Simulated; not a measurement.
Computed with DFT PBE, scalar-relativistic, plane waves, PAW. All cells share a 420 eV cutoff and Γ-centred k meshes spaced about 0.3 Å⁻¹ or finer (0.25 for metals, 2π included). No spin polarisation in the final relaxations.

Temperature and zero-point effects are left out. All come from trial cells, and lower structures may exist.

**Question.** These unrelaxed guesses for Be6S are each relaxed within their symmetry. Order them by the energy at which they end, lowest first.
A.

```cif
data_structure
_symmetry_space_group_name_H-M 'P4/mmm'
_symmetry_Int_Tables_number 123
_cell_length_a 3.4500
_cell_length_b 3.4500
_cell_length_c 5.4000
_cell_angle_alpha 90.000
_cell_angle_beta 90.000
_cell_angle_gamma 90.000
_cell_volume 64.27
loop_
_atom_site_label
_atom_site_type_symbol
_atom_site_symmetry_multiplicity
_atom_site_Wyckoff_symbol
_atom_site_fract_x
_atom_site_fract_y
_atom_site_fract_z
_atom_site_occupancy
Be1 Be 4 i 0.00000 0.50000 0.75000 1
Be2 Be 1 b 0.00000 0.00000 0.50000 1
Be3 Be 1 d 0.50000 0.50000 0.50000 1
S1 S 1 a 0.00000 0.00000 0.00000 1
```

B.

```cif
data_structure
_symmetry_space_group_name_H-M 'P-31m'
_symmetry_Int_Tables_number 162
_cell_length_a 3.9500
_cell_length_b 3.9500
_cell_length_c 4.7500
_cell_angle_alpha 90.000
_cell_angle_beta 90.000
_cell_angle_gamma 120.000
_cell_volume 64.18
loop_
_atom_site_label
_atom_site_type_symbol
_atom_site_symmetry_multiplicity
_atom_site_Wyckoff_symbol
_atom_site_fract_x
_atom_site_fract_y
_atom_site_fract_z
_atom_site_occupancy
Be1 Be 6 k 0.66670 0.66670 0.32000 1
S1 S 1 a 0.00000 0.00000 0.00000 1
```

C.

```cif
data_structure
_symmetry_space_group_name_H-M 'I4/mmm'
_symmetry_Int_Tables_number 139
_cell_length_a 3.4500
_cell_length_b 3.4500
_cell_length_c 10.8000
_cell_angle_alpha 90.000
_cell_angle_beta 90.000
_cell_angle_gamma 90.000
_cell_volume 128.55
loop_
_atom_site_label
_atom_site_type_symbol
_atom_site_symmetry_multiplicity
_atom_site_Wyckoff_symbol
_atom_site_fract_x
_atom_site_fract_y
_atom_site_fract_z
_atom_site_occupancy
Be1 Be 8 g 0.50000 0.00000 0.37500 1
Be2 Be 4 e 0.50000 0.50000 0.25000 1
S1 S 2 a 0.00000 0.00000 0.00000 1
```

D.

```cif
data_structure
_symmetry_space_group_name_H-M 'R-3:H'
_symmetry_Int_Tables_number 148
_cell_length_a 4.3334
_cell_length_b 4.3334
_cell_length_c 11.9241
_cell_angle_alpha 90.000
_cell_angle_beta 90.000
_cell_angle_gamma 120.000
_cell_volume 193.91
loop_
_atom_site_label
_atom_site_type_symbol
_atom_site_symmetry_multiplicity
_atom_site_Wyckoff_symbol
_atom_site_fract_x
_atom_site_fract_y
_atom_site_fract_z
_atom_site_occupancy
Be1 Be 18 f 0.96929 0.62836 0.25657 1
S1 S 3 a 0.00000 0.00000 0.00000 1
```

**Answer.** C (ends in I4/mmm, 0 meV/atom), A (ends in P4/mmm, 20 meV/atom), B (ends in P-31m, 91 meV/atom), D (ends in R-3, 104 meV/atom). Even the lowest end lies +0.09 eV/atom against the elements.

The k mesh leaves some 4 meV/atom of noise in the energy of each metallic cell. With atoms moved at random, P4/mmm (by 85 meV/atom) fell into a lower structure. Without a clear test, and held by symmetry: I4/mmm, P-31m and R-3.

Some structure types and database cells were kept out of the candidates from the start, so a known form may be missing.

Timing: 8 of the runs behind this (PBE cell relaxation; inputs of 7 atoms) took 18 s to 2.5 min of wall time each (median 62 s), on one thread of Intel Xeon at 2.5 GHz (Skylake/Cascade Lake). Launch command: `dft run input.yaml --threads 1 --pin off --max-ram 2560MiB --backend cpu --events-out ev --progress --plain --runs-dir out`. The hosts were shared, so the times are rough. The program was a development build.
